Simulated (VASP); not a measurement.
TiBr3:

```xyz
4
Lattice="5.2279 0.0000 0.0000 0.0000 5.2279 0.0000 0.0000 0.0000 5.2279" Properties=species:S:1:pos:R:3 pbc="T T T"
Ti    0.0000    0.0000    0.0000
Br    0.0000    2.6140    2.6140
Br    2.6140    0.0000    2.6140
Br    2.6140    2.6140    0.0000
```

The cell was built by a generator and needn't be a form met in nature.

- Program: VASP 6.6.1
- Task: relaxation of cell and atoms
- Functional: PBE
- Potentials or basis: VASP PAW PBE potentials, release 64 (Ti_sv, Br)
- Cutoff: 520 eV
- k mesh: 3 × 3 × 3
- Occupations: gaussian, width 0.15 eV
- Spin: no spin polarisation

At the start: pressure -6.9 GPa; volume 35.72 Å³/atom.

Task: Where does the relaxation end?

Result: Over 4 steps the energy falls by 362.6 meV/atom and the volume is 23.82 Å³/atom (-33.3 %); space group Pm-3m (No. 221, to 0.05 Å).

Step by step:
| step | energy change (eV) | largest force (eV/Å) | pressure (GPa) | volume (Å³) |
| --- | --- | --- | --- | --- |
| 1 | 0.0000 | 0.0000 | -6.85 | 142.89 |
| 2 | -1.1432 | 0.0000 | -5.02 | 113.56 |
| 3 | -1.4503 | 0.0000 | -0.82 | 97.73 |
| 4 | -1.4503 | 0.0000 | 0.14 | 95.29 |

Final structure:
```xyz
4
Lattice="4.5675 0.0000 0.0000 0.0000 4.5675 0.0000 0.0000 0.0000 4.5675" Properties=species:S:1:pos:R:3 pbc="T T T"
Ti    0.0000    0.0000    0.0000
Br    0.0000    2.2838    2.2838
Br    2.2838    0.0000    2.2838
Br    2.2838    2.2838    0.0000
```

Caveat: the k mesh is coarse (spacing up to 0.40 Å⁻¹), so the values aren't converged; the volume moved by over 15 % at a fixed basis, so the end points are rough; an odd number of electrons without spin polarisation forces a metal; a magnetic or distorted state may lie lower.

Run time: the PBE cell relaxation behind this (4 atoms in its input) took 41 s (wall time) on one MPI rank of Intel Xeon 6975P-C (Granite Rapids). Launch command: `mpirun -np 1 vasp_std > vasp.out`. The host was shared with other jobs, which can slow a run.
